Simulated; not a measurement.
# PtPb4: a short molecular-dynamics run

Aim: set PtPb4 (a distorted structure, 10 atoms, not relaxed) in motion for 20 steps of 2 fs at constant energy, with velocities drawn for 900 K, and see how temperature, energy and positions respond.

All numbers below are computed with an electronic-structure code (DFT LDA, plane waves, PAW, scalar-relativistic, no spin polarisation).

### Step 1. The system as given

The cell holds 10 atoms (Pb8Pt2): a = 6.496 Å, b = 6.624 Å, c = 5.990 Å, α = 90.72°, β = 89.09°, γ = 89.14°.

As a file:

```cif
data_structure
_symmetry_space_group_name_H-M 'P 1'
_symmetry_Int_Tables_number 1
_cell_length_a 6.4964
_cell_length_b 6.6235
_cell_length_c 5.9903
_cell_angle_alpha 90.716
_cell_angle_beta 89.086
_cell_angle_gamma 89.142
_cell_volume 257.67
loop_
_atom_site_label
_atom_site_type_symbol
_atom_site_fract_x
_atom_site_fract_y
_atom_site_fract_z
_atom_site_occupancy
Pb1 Pb 0.18448 0.64709 0.25990 1
Pb2 Pb 0.33340 0.16855 0.23852 1
Pb3 Pb 0.83492 0.33692 0.26291 1
Pb4 Pb 0.67500 0.84466 0.24248 1
Pb5 Pb 0.15688 0.33721 0.73410 1
Pb6 Pb 0.31094 0.81618 0.75032 1
Pb7 Pb 0.82128 0.68791 0.75763 1
Pb8 Pb 0.65958 0.18062 0.76745 1
Pt1 Pt 0.98377 0.99092 0.01705 1
Pt2 Pt 0.51728 0.48007 0.00097 1
```

### Step 2. Molecular dynamics

input.yaml

```yaml
crystal:
  lattice:
    - [6.49602, 0.049281, 0.052693]
    - [0.049281, 6.623233, -0.041763]
    - [0.047269, -0.037464, 5.989966]
  atoms:
    - { symbol: Pb, position: [0.184475, 0.647091, 0.259903] }
    - { symbol: Pb, position: [0.3334, 0.168551, 0.238518] }
    - { symbol: Pb, position: [0.83492, 0.336921, 0.26291] }
    - { symbol: Pb, position: [0.674998, 0.844665, 0.242484] }
    - { symbol: Pb, position: [0.156883, 0.337211, 0.734102] }
    - { symbol: Pb, position: [0.310941, 0.816179, 0.750323] }
    - { symbol: Pb, position: [0.821276, 0.687914, 0.757635] }
    - { symbol: Pb, position: [0.659579, 0.180619, 0.767448] }
    - { symbol: Pt, position: [0.983767, 0.99092, 0.01705] }
    - { symbol: Pt, position: [0.517277, 0.480071, 0.000967] }
kpoints:
  mp_grid: { grid: [3, 2, 3] }
magnetization:
  spin_polarized: false
scf:
  occupations: { method: gaussian, width: 0.1 }
hamiltonian:
  pseudopotentials: { kind: paw }
  xc: lda
basis:
  ecutwfc: 420
md:
  timestep: 2.0
  n_steps: 20
  ensemble: nve
  temperature: 900.0
  initial_velocities: maxwell_boltzmann
  seed: 133723
```

On the command line:

```
$ dft run input.yaml --threads 2 --pin off --max-ram 2560MiB --backend cpu --events-out ev --progress --plain --runs-dir out
```

Log:

```text
Warning: md: disabling space-group detection — thermal motion breaks the input geometry's symmetry, so no spatial operation reduces the k-mesh or symmetrises the density; time reversal is kept, so that k and −k are solved as one point where they differ and the mesh holds both, and exact exchange and, on two spinor components, a DFT+U term hold to it where the run has them: on two components no moment then forms, and a state that bears one, which a typed moment (crystal.atoms[].spin; refused beside efield: under a hybrid functional) reaches, can lie lower, under hf by electronvolts; crystal.symmetry.detect: false (a key that needs symmetry detection or time reversal refuses this as the deck is read) with time_reversal: false beside it drops time reversal too
Warning: RAYON_NUM_THREADS=2 ignored (pool sized by the plan → 2); use --threads N
Engine: dft, aarch64-unknown-linux-gnu
Pseudopotentials: kind: paw
Pseudopotential: Pb, paw, valence charge 14, recommended cutoff 420 eV (normal), Pb.paw
Pseudopotential: Pt, paw, valence charge 18, recommended cutoff 420 eV (normal), Pt.paw
Functional definition: SPW92
  exchange = slater_x
  correlation = pw_c
Crystal: 10 atoms, lattice volume = 257.675 Å³
Basis set: ecut = 420 eV, 5009 PW (Γ)
Bands: 89, of which v1, the nominal top of the filled ones, is band 74 counted from 1 (73 counted from 0)
Symmetry: 1 space group operations
k-points: 10 of 18 (time reversal used)
Non-local potential: Pb, projectors of the file, l = 0: 2, l = 1: 2, l = 2: 2, l = 3: 2
Non-local potential: Pt, projectors of the file, l = 0: 3, l = 1: 2, l = 2: 2, l = 3: 1
PAW form: soft (Blöchl's): semilocal exchange-correlation on the pseudo side does not see the compensation charge
PAW frozen core: Pb, regenerated for the run's functional, and the local potential with it (the file was generated under x = pbe(κ = 0.804, μ = 0.2195149727645171), c = pbe(β = 0.06672455060314922))
PAW frozen core: Pt, regenerated for the run's functional, and the local potential with it (the file was generated under x = pbe(κ = 0.804, μ = 0.2195149727645171), c = pbe(β = 0.06672455060314922))
PAW one-centre angular grid: Pb, 590 points (default); XC on 64 Gauss nodes
PAW one-centre angular grid: Pt, 590 points (default); XC on 64 Gauss nodes
Initial density: superposition of atomic densities (neutral atoms: chi_scale 0, normalization atom), corrected by the library's trained network
Initial wavefunctions: pseudopotential atomic-orbital guess
Functional: x = slater, c = lda
SCF iter   1: F=—  HF=-117309.560916 eV  |F-HF|=—  |Δ(HF+E_count)|=         —  Δρ=5.89e-3  dr2=6.28e-2  ethr=1.77e-3  ⟨swp⟩=7.6  Hψ=3806  notcnv=0  defer=23
preconditioner: auto → LDOS  [metal: Δε(μ)=0.055 eV  Ē_g=15.052 eV  σ=0.100 eV  W_gap=0.29  n_scr=74 (ndim 8)  ℏωp=26.6 eV  f_vac=0.014  D(μ)=8.33/eV (n_scr^D=70)  β→1.0]
SCF iter   2: F=—  HF=-117309.555047 eV  |F-HF|=—  |Δ(HF+E_count)|=   5.87e-3  Δρ=2.94e-3  dr2=2.09e-2  ethr=4.24e-5  ⟨swp⟩=2.0  Hψ=1728  notcnv=0  defer=38
SCF iter   3: F=—  HF=-117309.546512 eV  |F-HF|=—  |Δ(HF+E_count)|=   8.54e-3  Δρ=5.68e-4  dr2=8.52e-4  ethr=1.42e-5  ⟨swp⟩=2.0  Hψ=1471  notcnv=0  defer=38
SCF iter   4: F=—  HF=-117309.546349 eV  |F-HF|=—  |Δ(HF+E_count)|=   1.63e-4  Δρ=1.53e-4  dr2=7.64e-5  ethr=5.76e-7  ⟨swp⟩=2.0  Hψ=1472  notcnv=0  defer=38
SCF iter   5: F=—  HF=-117309.546353 eV  |F-HF|=—  |Δ(HF+E_count)|=   4.81e-6  Δρ=4.70e-5  dr2=9.30e-6  ethr=5.16e-8  ⟨swp⟩=2.0  Hψ=1471  notcnv=0  defer=38
SCF iter   6: F=—  HF=-117309.546241 eV  |F-HF|=—  |Δ(HF+E_count)|=   1.13e-4  Δρ=1.12e-5  dr2=8.24e-7  ethr=6.28e-9  ⟨swp⟩=3.0  Hψ=1517  notcnv=0  defer=38
SCF iter   7: F=—  HF=-117309.546241 eV  |F-HF|=—  |Δ(HF+E_count)|=   1.27e-7  Δρ=5.19e-6  dr2=1.66e-7  ethr=5.57e-10  ⟨swp⟩=2.7  Hψ=1490  notcnv=0  defer=38
SCF iter   8: F=—  HF=-117309.546241 eV  |F-HF|=—  |Δ(HF+E_count)|=   3.80e-8  Δρ=1.66e-6  dr2=1.39e-8  ethr=1.12e-10  ⟨swp⟩=2.5  Hψ=1455  notcnv=0  defer=38
SCF iter   9: F=-117309.546241 eV  HF=-117309.546241 eV  |F-HF|=1.44e-9  |Δ(HF+E_count)|=   1.99e-9  Δρ=5.64e-7  dr2=1.83e-9  ethr=6.76e-12  ⟨swp⟩=4.2  Hψ=2683  notcnv=0
SCF 1 converged in 9 iterations: F = -117309.546241 eV  dr2 = 1.83e-9
md step     0: t =     0.00 fs  T =   900.0 K  F+E_penalty+E_count = -117309.54624068 eV  E_kin = 1.047006 eV  conserved = -117308.49923469 eV  (9 SCF iters)
Initial density: handed on by an earlier stage of this run
Initial wavefunctions: those handed on with the density
iter 1 solved again at ethr=1.85e-7 eV; its pass at ethr=3.10e-3 eV (dr2=2.74e-4 eV) is discarded
SCF iter   1: F=—  HF=-117309.550425 eV  |F-HF|=—  |Δ(HF+E_count)|=         —  Δρ=2.98e-4  dr2=1.69e-4  ethr=1.85e-7  ⟨swp⟩=3.4  Hψ=5199  notcnv=0
preconditioner: auto → LDOS  [metal: Δε(μ)=0.047 eV  Ē_g=15.091 eV  σ=0.100 eV  W_gap=0.25  n_scr=74 (ndim 8)  ℏωp=26.6 eV  f_vac=0.014  D(μ)=8.66/eV (n_scr^D=72)  β→1.0]
SCF iter   2: F=—  HF=-117309.550401 eV  |F-HF|=—  |Δ(HF+E_count)|=   2.45e-5  Δρ=1.38e-4  dr2=6.56e-5  ethr=1.14e-7  ⟨swp⟩=2.0  Hψ=1616  notcnv=0
SCF iter   3: F=—  HF=-117309.550385 eV  |F-HF|=—  |Δ(HF+E_count)|=   1.63e-5  Δρ=3.53e-5  dr2=4.71e-6  ethr=4.43e-8  ⟨swp⟩=2.0  Hψ=1615  notcnv=0
SCF iter   4: F=—  HF=-117309.550266 eV  |F-HF|=—  |Δ(HF+E_count)|=   1.19e-4  Δρ=9.78e-6  dr2=4.44e-7  ethr=3.18e-9  ⟨swp⟩=2.0  Hψ=1614  notcnv=0
SCF iter   5: F=—  HF=-117309.550266 eV  |F-HF|=—  |Δ(HF+E_count)|=   7.94e-8  Δρ=4.06e-6  dr2=9.25e-8  ethr=3.00e-10  ⟨swp⟩=2.0  Hψ=1554  notcnv=0
SCF iter   6: F=-117309.550266 eV  HF=-117309.550266 eV  |F-HF|=5.75e-9  |Δ(HF+E_count)|=   2.44e-8  Δρ=9.94e-7  dr2=7.25e-9  ethr=6.76e-12  ⟨swp⟩=3.6  Hψ=3904  notcnv=0
SCF 2 converged in 6 iterations: F = -117309.550266 eV  dr2 = 7.25e-9
md step     1: t =     2.00 fs  T =   903.5 K  F+E_penalty+E_count = -117309.55026563 eV  E_kin = 1.051037 eV  conserved = -117308.49922904 eV  (6 SCF iters)
iter 1 solved again at ethr=2.08e-7 eV; its pass at ethr=3.10e-3 eV (dr2=3.08e-4 eV) is discarded
SCF iter   1: F=—  HF=-117309.554519 eV  |F-HF|=—  |Δ(HF+E_count)|=         —  Δρ=2.94e-4  dr2=1.69e-4  ethr=2.08e-7  ⟨swp⟩=3.4  Hψ=5099  notcnv=0
preconditioner: auto → LDOS  [metal: Δε(μ)=0.047 eV  Ē_g=15.092 eV  σ=0.100 eV  W_gap=0.25  n_scr=74 (ndim 8)  ℏωp=26.6 eV  f_vac=0.014  D(μ)=8.74/eV (n_scr^D=72)  β→1.0]
SCF iter   2: F=—  HF=-117309.554487 eV  |F-HF|=—  |Δ(HF+E_count)|=   3.12e-5  Δρ=1.38e-4  dr2=6.60e-5  ethr=1.14e-7  ⟨swp⟩=2.0  Hψ=1616  notcnv=0
SCF iter   3: F=—  HF=-117309.554469 eV  |F-HF|=—  |Δ(HF+E_count)|=   1.87e-5  Δρ=3.51e-5  dr2=4.86e-6  ethr=4.46e-8  ⟨swp⟩=2.0  Hψ=1615  notcnv=0
SCF iter   4: F=—  HF=-117309.554351 eV  |F-HF|=—  |Δ(HF+E_count)|=   1.18e-4  Δρ=9.84e-6  dr2=4.88e-7  ethr=3.28e-9  ⟨swp⟩=2.0  Hψ=1604  notcnv=0
SCF iter   5: F=—  HF=-117309.554351 eV  |F-HF|=—  |Δ(HF+E_count)|=   8.69e-8  Δρ=4.25e-6  dr2=1.06e-7  ethr=3.30e-10  ⟨swp⟩=2.0  Hψ=1554  notcnv=0
SCF iter   6: F=-117309.554351 eV  HF=-117309.554351 eV  |F-HF|=6.82e-9  |Δ(HF+E_count)|=   2.78e-8  Δρ=1.06e-6  dr2=8.51e-9  ethr=6.76e-12  ⟨swp⟩=3.7  Hψ=3910  notcnv=0
SCF 3 converged in 6 iterations: F = -117309.554351 eV  dr2 = 8.51e-9
md step     2: t =     4.00 fs  T =   907.0 K  F+E_penalty+E_count = -117309.55435069 eV  E_kin = 1.055127 eV  conserved = -117308.49922339 eV  (6 SCF iters)
iter 1 solved again at ethr=1.13e-7 eV; its pass at ethr=3.10e-3 eV (dr2=1.67e-4 eV) is discarded
SCF iter   1: F=—  HF=-117309.558752 eV  |F-HF|=—  |Δ(HF+E_count)|=         —  Δρ=2.92e-4  dr2=1.70e-4  ethr=1.13e-7  ⟨swp⟩=2.3  Hψ=3633  notcnv=0
preconditioner: auto → LDOS  [metal: Δε(μ)=0.047 eV  Ē_g=15.093 eV  σ=0.100 eV  W_gap=0.25  n_scr=74 (ndim 8)  ℏωp=26.6 eV  f_vac=0.014  D(μ)=8.82/eV (n_scr^D=74)  β→1.0]
SCF iter   2: F=—  HF=-117309.558729 eV  |F-HF|=—  |Δ(HF+E_count)|=   2.28e-5  Δρ=1.38e-4  dr2=6.70e-5  ethr=1.13e-7  ⟨swp⟩=2.0  Hψ=1616  notcnv=0
SCF iter   3: F=—  HF=-117309.558701 eV  |F-HF|=—  |Δ(HF+E_count)|=   2.82e-5  Δρ=3.50e-5  dr2=5.02e-6  ethr=4.53e-8  ⟨swp⟩=2.0  Hψ=1615  notcnv=0
SCF iter   4: F=—  HF=-117309.558591 eV  |F-HF|=—  |Δ(HF+E_count)|=   1.10e-4  Δρ=9.92e-6  dr2=5.30e-7  ethr=3.39e-9  ⟨swp⟩=2.0  Hψ=1594  notcnv=0
SCF iter   5: F=—  HF=-117309.558591 eV  |F-HF|=—  |Δ(HF+E_count)|=   9.44e-8  Δρ=4.42e-6  dr2=1.19e-7  ethr=3.58e-10  ⟨swp⟩=2.0  Hψ=1554  notcnv=0
SCF iter   6: F=-117309.558591 eV  HF=-117309.558591 eV  |F-HF|=7.57e-9  |Δ(HF+E_count)|=   3.09e-8  Δρ=1.11e-6  dr2=9.49e-9  ethr=6.76e-12  ⟨swp⟩=3.7  Hψ=3869  notcnv=0
SCF 4 converged in 6 iterations: F = -117309.558591 eV  dr2 = 9.49e-9
md step     3: t =     6.00 fs  T =   910.6 K  F+E_penalty+E_count = -117309.55859096 eV  E_kin = 1.059373 eV  conserved = -117308.49921801 eV  (6 SCF iters)
iter 1 solved again at ethr=1.12e-7 eV; its pass at ethr=3.10e-3 eV (dr2=1.65e-4 eV) is discarded
SCF iter   1: F=—  HF=-117309.563237 eV  |F-HF|=—  |Δ(HF+E_count)|=         —  Δρ=2.89e-4  dr2=1.70e-4  ethr=1.12e-7  ⟨swp⟩=1.8  Hψ=2858  notcnv=0
preconditioner: auto → LDOS  [metal: Δε(μ)=0.048 eV  Ē_g=15.094 eV  σ=0.100 eV  W_gap=0.25  n_scr=74 (ndim 8)  ℏωp=26.6 eV  f_vac=0.014  D(μ)=8.88/eV (n_scr^D=78)  β→1.0]
SCF iter   2: F=—  HF=-117309.563211 eV  |F-HF|=—  |Δ(HF+E_count)|=   2.52e-5  Δρ=1.36e-4  dr2=6.47e-5  ethr=1.12e-7  ⟨swp⟩=2.0  Hψ=1616  notcnv=0
SCF iter   3: F=—  HF=-117309.563185 eV  |F-HF|=—  |Δ(HF+E_count)|=   2.61e-5  Δρ=3.53e-5  dr2=5.33e-6  ethr=4.37e-8  ⟨swp⟩=2.0  Hψ=1615  notcnv=0
SCF iter   4: F=—  HF=-117309.563076 eV  |F-HF|=—  |Δ(HF+E_count)|=   1.09e-4  Δρ=9.98e-6  dr2=5.74e-7  ethr=3.60e-9  ⟨swp⟩=2.0  Hψ=1593  notcnv=0
SCF iter   5: F=—  HF=-117309.563076 eV  |F-HF|=—  |Δ(HF+E_count)|=   1.02e-7  Δρ=4.61e-6  dr2=1.31e-7  ethr=3.88e-10  ⟨swp⟩=2.0  Hψ=1554  notcnv=0
SCF iter   6: F=—  HF=-117309.563076 eV  |F-HF|=—  |Δ(HF+E_count)|=   3.43e-8  Δρ=1.16e-6  dr2=1.03e-8  ethr=8.88e-11  ⟨swp⟩=2.0  Hψ=1523  notcnv=0
SCF iter   7: F=-117309.563076 eV  HF=-117309.563076 eV  |F-HF|=7.28e-10  |Δ(HF+E_count)|=   1.69e-9  Δρ=4.69e-7  dr2=9.76e-10  ethr=6.76e-12  ⟨swp⟩=4.9  Hψ=2691  notcnv=0
SCF 5 converged in 7 iterations: F = -117309.563076 eV  dr2 = 9.76e-10
md step     4: t =     8.00 fs  T =   914.5 K  F+E_penalty+E_count = -117309.56307571 eV  E_kin = 1.063863 eV  conserved = -117308.49921319 eV  (7 SCF iters)
iter 1 solved again at ethr=1.95e-11 eV; its pass at ethr=3.10e-3 eV (dr2=2.88e-8 eV) is discarded
SCF iter   1: F=—  HF=-117309.567884 eV  |F-HF|=—  |Δ(HF+E_count)|=         —  Δρ=2.52e-6  dr2=2.83e-8  ethr=1.95e-11  ⟨swp⟩=2.7  Hψ=2990  notcnv=0  defer=20
preconditioner: auto → LDOS  [metal: Δε(μ)=0.048 eV  Ē_g=15.095 eV  σ=0.100 eV  W_gap=0.25  n_scr=74 (ndim 8)  ℏωp=26.6 eV  f_vac=0.014  D(μ)=8.93/eV (n_scr^D=78)  β→1.0]
SCF iter   2: F=-117309.567884 eV  HF=-117309.567884 eV  |F-HF|=7.19e-9  |Δ(HF+E_count)|=   3.43e-9  Δρ=1.62e-6  dr2=8.54e-9  ethr=6.76e-12  ⟨swp⟩=3.0  Hψ=3458  notcnv=0
SCF 6 converged in 2 iterations: F = -117309.567884 eV  dr2 = 8.54e-9
md step     5: t =    10.00 fs  T =   918.6 K  F+E_penalty+E_count = -117309.56788422 eV  E_kin = 1.068675 eV  conserved = -117308.49920927 eV  (2 SCF iters)
SCF iter   1: F=—  HF=-117309.573081 eV  |F-HF|=—  |Δ(HF+E_count)|=         —  Δρ=6.22e-6  dr2=1.25e-7  ethr=1.91e-10  ⟨swp⟩=3.4  Hψ=1919  notcnv=0  defer=31
preconditioner: auto → LDOS  [metal: Δε(μ)=0.048 eV  Ē_g=15.097 eV  σ=0.100 eV  W_gap=0.25  n_scr=74 (ndim 8)  ℏωp=26.6 eV  f_vac=0.014  D(μ)=8.99/eV (n_scr^D=78)  β→1.0]
SCF iter   2: F=—  HF=-117309.573081 eV  |F-HF|=—  |Δ(HF+E_count)|=   1.43e-8  Δρ=4.73e-6  dr2=7.64e-8  ethr=8.45e-11  ⟨swp⟩=2.0  Hψ=1756  notcnv=0  defer=31
```

### Step 3. More of the same log

Output, continued:

```text
SCF iter   3: F=-117309.573081 eV  HF=-117309.573081 eV  |F-HF|=3.32e-9  |Δ(HF+E_count)|=   2.57e-8  Δρ=1.14e-6  dr2=3.98e-9  ethr=6.76e-12  ⟨swp⟩=3.0  Hψ=3797  notcnv=0
SCF 7 converged in 3 iterations: F = -117309.573081 eV  dr2 = 3.98e-9
md step     6: t =    12.00 fs  T =   923.1 K  F+E_penalty+E_count = -117309.57308143 eV  E_kin = 1.073875 eV  conserved = -117308.49920652 eV  (3 SCF iters)
SCF iter   1: F=—  HF=-117309.578714 eV  |F-HF|=—  |Δ(HF+E_count)|=         —  Δρ=8.77e-6  dr2=2.43e-7  ethr=8.45e-10  ⟨swp⟩=3.7  Hψ=1642  notcnv=0  defer=42
preconditioner: auto → LDOS  [metal: Δε(μ)=0.048 eV  Ē_g=15.099 eV  σ=0.100 eV  W_gap=0.25  n_scr=74 (ndim 8)  ℏωp=26.6 eV  f_vac=0.014  D(μ)=9.03/eV (n_scr^D=78)  β→1.0]
SCF iter   2: F=-117309.578713 eV  HF=-117309.578714 eV  |F-HF|=4.23e-9  |Δ(HF+E_count)|=   8.28e-8  Δρ=1.13e-6  dr2=4.92e-9  ethr=6.76e-12  ⟨swp⟩=3.2  Hψ=4119  notcnv=0
SCF 8 converged in 2 iterations: F = -117309.578713 eV  dr2 = 4.92e-9
md step     7: t =    14.00 fs  T =   927.9 K  F+E_penalty+E_count = -117309.57871350 eV  E_kin = 1.079508 eV  conserved = -117308.49920519 eV  (2 SCF iters)
SCF iter   1: F=—  HF=-117309.584804 eV  |F-HF|=—  |Δ(HF+E_count)|=         —  Δρ=6.71e-6  dr2=1.34e-7  ethr=1.64e-9  ⟨swp⟩=4.1  Hψ=1837  notcnv=0  defer=52
preconditioner: auto → LDOS  [metal: Δε(μ)=0.038 eV  Ē_g=15.106 eV  σ=0.100 eV  W_gap=0.20  n_scr=74 (ndim 8)  ℏωp=26.6 eV  f_vac=0.014  D(μ)=9.06/eV (n_scr^D=78)  β→1.0]
SCF iter   2: F=—  HF=-117309.584804 eV  |F-HF|=—  |Δ(HF+E_count)|=   2.76e-8  Δρ=3.69e-6  dr2=5.64e-8  ethr=9.02e-11  ⟨swp⟩=2.1  Hψ=1697  notcnv=0  defer=52
SCF iter   3: F=-117309.584804 eV  HF=-117309.584804 eV  |F-HF|=2.04e-10  |Δ(HF+E_count)|=   1.78e-8  Δρ=2.41e-7  dr2=2.77e-10  ethr=6.76e-12  ⟨swp⟩=3.0  Hψ=3494  notcnv=0
SCF 9 converged in 3 iterations: F = -117309.584804 eV  dr2 = 2.77e-10
md step     8: t =    16.00 fs  T =   933.2 K  F+E_penalty+E_count = -117309.58480384 eV  E_kin = 1.085598 eV  conserved = -117308.49920547 eV  (3 SCF iters)
[... from here on, the SCF cycles and remarks between the steps are left out ...]
md step     9: t =    18.00 fs  T =   938.8 K  F+E_penalty+E_count = -117309.59134957 eV  E_kin = 1.092142 eV  conserved = -117308.49920752 eV  (2 SCF iters)
md step    10: t =    20.00 fs  T =   944.8 K  F+E_penalty+E_count = -117309.59831889 eV  E_kin = 1.099107 eV  conserved = -117308.49921146 eV  (7 SCF iters)
md step    11: t =    22.00 fs  T =   951.1 K  F+E_penalty+E_count = -117309.60564942 eV  E_kin = 1.106432 eV  conserved = -117308.49921735 eV  (3 SCF iters)
md step    12: t =    24.00 fs  T =   957.6 K  F+E_penalty+E_count = -117309.61324785 eV  E_kin = 1.114023 eV  conserved = -117308.49922519 eV  (2 SCF iters)
md step    13: t =    26.00 fs  T =   964.3 K  F+E_penalty+E_count = -117309.62099090 eV  E_kin = 1.121756 eV  conserved = -117308.49923482 eV  (3 SCF iters)
md step    14: t =    28.00 fs  T =   970.9 K  F+E_penalty+E_count = -117309.62872752 eV  E_kin = 1.129482 eV  conserved = -117308.49924599 eV  (2 SCF iters)
md step    15: t =    30.00 fs  T =   977.4 K  F+E_penalty+E_count = -117309.63628245 eV  E_kin = 1.137024 eV  conserved = -117308.49925840 eV  (3 SCF iters)
md step    16: t =    32.00 fs  T =   983.5 K  F+E_penalty+E_count = -117309.64346087 eV  E_kin = 1.144189 eV  conserved = -117308.49927164 eV  (2 SCF iters)
md step    17: t =    34.00 fs  T =   989.2 K  F+E_penalty+E_count = -117309.65005390 eV  E_kin = 1.150769 eV  conserved = -117308.49928535 eV  (3 SCF iters)
md step    18: t =    36.00 fs  T =   994.2 K  F+E_penalty+E_count = -117309.65584483 eV  E_kin = 1.156546 eV  conserved = -117308.49929912 eV  (2 SCF iters)
md step    19: t =    38.00 fs  T =   998.2 K  F+E_penalty+E_count = -117309.66061560 eV  E_kin = 1.161303 eV  conserved = -117308.49931248 eV  (2 SCF iters)
iter 1 solved again at ethr=1.94e-7 eV; its pass at ethr=3.10e-3 eV (dr2=2.87e-4 eV) is discarded
SCF iter   1: F=—  HF=-117309.664337 eV  |F-HF|=—  |Δ(HF+E_count)|=         —  Δρ=3.70e-4  dr2=2.69e-4  ethr=1.94e-7  ⟨swp⟩=2.7  Hψ=5179  notcnv=0
preconditioner: auto → LDOS  [metal: Δε(μ)=0.055 eV  Ē_g=15.114 eV  σ=0.100 eV  W_gap=0.30  n_scr=74 (ndim 8)  ℏωp=26.6 eV  f_vac=0.015  D(μ)=8.08/eV (n_scr^D=64)  β→1.0]
SCF iter   2: F=—  HF=-117309.664285 eV  |F-HF|=—  |Δ(HF+E_count)|=   5.27e-5  Δρ=1.49e-4  dr2=7.57e-5  ethr=1.82e-7  ⟨swp⟩=2.0  Hψ=1615  notcnv=0
SCF iter   3: F=—  HF=-117309.664256 eV  |F-HF|=—  |Δ(HF+E_count)|=   2.89e-5  Δρ=5.00e-5  dr2=1.36e-5  ethr=5.11e-8  ⟨swp⟩=2.0  Hψ=1614  notcnv=0
SCF iter   4: F=—  HF=-117309.664267 eV  |F-HF|=—  |Δ(HF+E_count)|=   1.08e-5  Δρ=1.54e-5  dr2=1.23e-6  ethr=9.18e-9  ⟨swp⟩=2.0  Hψ=1591  notcnv=0
SCF iter   5: F=—  HF=-117309.664154 eV  |F-HF|=—  |Δ(HF+E_count)|=   1.13e-4  Δρ=5.70e-6  dr2=2.46e-7  ethr=8.30e-10  ⟨swp⟩=2.2  Hψ=1530  notcnv=0
SCF iter   6: F=-117309.664153 eV  HF=-117309.664153 eV  |F-HF|=6.75e-9  |Δ(HF+E_count)|=   5.56e-8  Δρ=1.30e-6  dr2=9.73e-9  ethr=6.76e-12  ⟨swp⟩=3.8  Hψ=3806  notcnv=0
SCF 21 converged in 6 iterations: F = -117309.664153 eV  dr2 = 9.73e-9
md step    20: t =    40.00 fs  T =  1001.3 K  F+E_penalty+E_count = -117309.66415349 eV  E_kin = 1.164829 eV  conserved = -117308.49932491 eV  (6 SCF iters)
SCF converged after 6 iterations
Free energy (F): -117309.664153 eV
Harris-Foulkes:  -117309.664153 eV  (|F-HF|=6.75e-9)
Internal energy: -117309.623724 eV  (E = F + TS)
E sigma→0 (E₀):  -117309.643939 eV
Entropy (-TS):   -0.040429 eV (-4.043 meV/atom)
Fermi energy:    12.699876 eV
--- Per-component energies (eV) ---
  E_band       = -725.730247
  E_kinetic    = 3618.182855
  E_local      = -13287.461343  (includes V_loc(G=0)·N_el)
  E_nonlocal   = 3247.191101
  E_hartree    = 5341.435523
  E_xc         = -2280.383636
  E_vxc        = -1682.685189  (∫ρ·V_xc dr)
  E_paw        = -99188.296956  (= ΣΔE_a)
  E_vpaw       = -3303.828921  (= ΣTr[D̂ρ^β])
  E_aug_tail   = 0.000691  (compensation charges beyond the density's cutoff)
  E_ewald      = -14760.597988
  E_core_change = 0.306030  (= ΣΔE_core)
  E_smearing   = -0.040429  (= −TS)
  E_closure    = 0.000000  (closes the sum)
  Σ components = -117309.664153   (vs F -117309.664153, Δ=0.00e0)
--- Forces (eV/Å), atoms counted from 1 ---
  atom   1  Pb     0.08726097     0.01432625     0.16002026
  atom   2  Pb     0.43161492    -0.20766468     0.78106070
  atom   3  Pb    -0.24791198    -0.39343167     0.34917512
  atom   4  Pb    -0.27357786    -0.00715200     0.22622900
  atom   5  Pb    -0.62600044     0.07466996    -0.23793735
  atom   6  Pb     0.31131824    -0.21902937    -0.17099386
  atom   7  Pb     0.16011802     0.00122681    -0.10183645
  atom   8  Pb     1.09272840    -1.22887528    -1.16034923
  atom   9  Pt    -0.11563002     0.40707851    -0.27656926
  atom  10  Pt    -0.81992045     1.55885115     0.43119930
  max |Σ_I F_I| component: 1.76e-6 eV/Å
--- MD trajectory: 20 steps, t = 0.0 → 40.0 fs ---
  final state: T = 1001.3 K   F+E_penalty+E_count = -117309.66415349 eV   E_kin = 1.164829 eV
  conserved energy: peak-to-peak 1.197e-4 eV (1.197e-5 eV/atom) over 40.0 fs
```

Wall time 5.5 min (2 threads of an Arm CPU, shared host); peak memory 0.72 GiB.

(Continued in part 2 of 2.)
